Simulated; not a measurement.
Cs2ZrF5, a cell with a point defect

```
CELL_PARAMETERS angstrom
3.11514 5.41249 -0.03345
-3.09424 5.40042 -0.01471
-0.01464 -0.02173 4.91686
ATOMIC_POSITIONS crystal
Zr 0.03893 0.99117 0.02871
F 0.17752 0.67075 0.20275
F 0.11467 0.21583 0.20114
F 0.86712 0.24486 0.76956
F 0.36867 0.83888 0.82266
F 0.83693 0.82039 0.82120
Cs 0.33091 0.32648 0.66225
Cs 0.67199 0.68184 0.31526
```

Single point with PBE, collinear spin. Cutoff 420 eV, PAW datasets, 4×4×4 (shifted by 0.5, 0.5, 0.5 steps) k mesh, fermi-dirac filling (width 0.1 eV). The cell carries a charge of +1 e on a uniform background.

The state carries no moments; the state need not be the lowest.

**Question.** What do density and ELF say about some of the short contacts?

**Answer.** Zr–F at 1.88 Å: least valence density 1.02 e/Å³ and ELF 0.24 there. F–F at 2.62 Å: least valence density 0.13 e/Å³ and ELF 0.05 there, a closed-shell (ionic or weak) contact. Cs–F at 2.88 Å: least valence density 0.12 e/Å³ and ELF 0.05 there, a closed-shell (ionic or weak) contact. Both are smooth PAW fields, read partly inside the augmentation spheres.

**Question.** Which element gives electrons and which takes them?

**Answer.** Bader charges in e: Cs +0.94, Zr +2.75, F -0.78 to -0.70. In the mean Zr gives up most and F takes most.

**Question.** Is there a gap, and of what kind?

**Answer.** The gap on the k mesh is 4.83 eV; the mesh may miss the band edges, so the true gap of this level can be smaller.

**Question.** What is the character of the valence top and the conduction bottom?

**Answer.** Within 0.7 eV of the edges, the states project mainly on F p (94 %) below the gap and on Zr d (63 %) above it.

**Question.** Where is the largest force?

**Answer.** The largest is on Zr1: 4.12 eV/Å, components (2.59, -1.85, -2.61). It makes 146° with the line to a nearest neighbour, F3 at 1.88 Å, pointing away from it.

Origin: a cell with a point defect, so it need not be a known compound. Caveats: the input typed no starting moments; an odd or shifted mesh can miss the band edges, so this level's true gap may be smaller; atoms or cell far from equilibrium; charged cell with a uniform background.

Cost: the run behind this (8 atoms in its input) needed 58 s of wall time on one thread (processor not recorded). The program was a development build.
